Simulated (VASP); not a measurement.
Set up this calculation in VASP 6.6.1, as the native input.

| Property | Result |
| --- | --- |
| Task | single point |
| Functional | PBEsol |
| Potentials or basis | VASP PAW PBE potentials, release 64 (Ce, Te) |
| Cutoff | 520 eV |
| k mesh | 5 × 5 × 5 |
| Occupations | gaussian, width 0.05 eV |
| Spin | non-collinear spin, typed start, spin-orbit coupling |
| Starting moments | [[0.0, 0.0, 1.0], [0.0, 0.0, 0.0]] μB |
| Hubbard terms | Ce f U = 3.0 eV |
| Dipole correction | no |
| Further INCAR settings | ALGO = Fast; EDIFF = 1e-07; NBANDS = 30 |

The structure of CeTe lies in POSCAR:

```
CeTe
1.0
    0.0000000000      3.1729987200      3.1729987200
    3.1729987200      0.0000000000      3.1729987200
    3.1729987200      3.1729987200      0.0000000000
Ce Te
1 1
Direct
    0.5000000000      0.5000000000      0.5000000000
    0.0000000000      0.0000000000      0.0000000000
```

The cell comes from a database or a generator and needn't be the stable form of this composition.

These files were run (other wordings do the same):

INCAR

```
PREC     = Accurate       # precision mode
ENCUT    = 520            # plane-wave cutoff, eV
EDIFF    = 1E-7           # SCF threshold, eV
ISMEAR   = 0              # smearing method
SIGMA    = 0.05           # smearing width, eV
LREAL    = F              # projectors in reciprocal space
LASPH    = T              # aspherical terms in the spheres
NELM     = 150            # most SCF steps
ALGO     = Fast           # electronic algorithm
ISIF     = 2              # what is computed and relaxed
LWAVE    = F              # write WAVECAR
LCHARG   = T              # write CHGCAR
MAGMOM   = 0 0 1 0 0 0    # initial moments
LORBIT   = 11             # projections on sites
LSORBIT  = T              # spin-orbit coupling
GGA_COMPAT= F            
LORBMOM  = T            
LMAXMIX  = 6              # l up to which the mixer works
LDAU     = T              # DFT+U
LDAUTYPE = 2            
LDAUL    = 3 -1           # shell
LDAUU    = 3 0            # U, eV
LDAUJ    = 0 0          
LDAUPRINT= 1            
GGA      = PS             # functional
LVHAR    = T            
NBANDS   = 30             # bands
```

KPOINTS

```
regular mesh
0
Gamma
  5 5 5
```

Potentials or basis: VASP PAW PBE potentials, release 64 (Ce, Te).

The run is started by

```bash
$ cat potpaw_PBE.64/Ce/POTCAR potpaw_PBE.64/Te/POTCAR > POTCAR
$ mpirun -np 1 vasp_ncl > vasp.out
```

It gave:

The pressure is -0.6 GPa and the net moment is 1.08 μB per cell. The valence electrons inside the program's atomic spheres are Ce 9.59; Te 3.50.

Caveat: the magnetic or orbital state may not be the lowest; the PAW data sets were made with another functional, which shifts forces and pressure a little.

Run time: 8.1 min on 1 thread of Intel(R) Xeon(R) Platinum 8375C CPU @ 2.90GHz (Ice Lake) (shared host), peak memory 0.46 GiB.
